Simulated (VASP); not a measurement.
Set up this calculation in VASP 6.6.1, as the native input.

* Task: single point
* Functional: PBEsol
* Potentials or basis: VASP PAW PBE potentials, release 64 (Ta_pv, N)
* Cutoff: 520 eV
* k mesh: 7 × 7 × 7
* Occupations: gaussian, width 0.05 eV
* Spin: collinear spin, ferromagnetic start
* Starting moments: [0.5, 0.0] μB
* Further INCAR settings: ALGO = Normal; EDIFF = 1e-06

The structure of TaN lies in POSCAR:

```
TaN
1.0
    0.0000000000      2.4911437700      2.4911437700
    2.4911437700      0.0000000000      2.4911437700
    2.4911437700      2.4911437700      0.0000000000
Ta N
1 1
Direct
    0.0000000000      0.0000000000      0.0000000000
    0.2500000000      0.2500000000      0.2500000000
```

The cell comes from a database or a generator and needn't be the stable form of this composition.

These files were run (other wordings do the same):

INCAR

```
SYSTEM = TaN
  PREC = Accurate
  ENCUT = 520
  EDIFF = 1E-6
  ISMEAR = 0
  SIGMA = 0.05
  LREAL = .FALSE.
  LASPH = .TRUE.
  NELM = 60
  ALGO = Normal
  ISIF = 2
  LWAVE = .FALSE.
  LCHARG = .FALSE.
  ISPIN = 2
  MAGMOM = 0.5 0
  LORBIT = 11
  LMAXMIX = 4
  GGA = PS
```

KPOINTS

```
regular mesh
0
G
  7 7 7
  0 0 0
```

Potentials or basis: VASP PAW PBE potentials, release 64 (Ta_pv, N).

Command:

```console
$ cat potpaw_PBE.64/Ta_pv/POTCAR potpaw_PBE.64/N/POTCAR > POTCAR
$ mpirun -np 1 vasp_std > vasp.out
```

Results of the run:

```yaml
Pressure: -30.5 GPa
Band_gap_on_the_k_mesh: none (metal or under the smearing width)
Net_moment: 0.00 μB per cell
Valence_electrons_inside_the_program's_atomic_spheres: Ta 8.66; N 3.66
```

Caveat: the pressure on the cell as given is tens of GPa; the PAW data sets were made with another functional, which shifts forces and pressure a little.

Wall time 9.6 s on 1 thread of Intel(R) Xeon(R) 6975P-C (Granite Rapids) (shared host), peak memory 0.17 GiB.
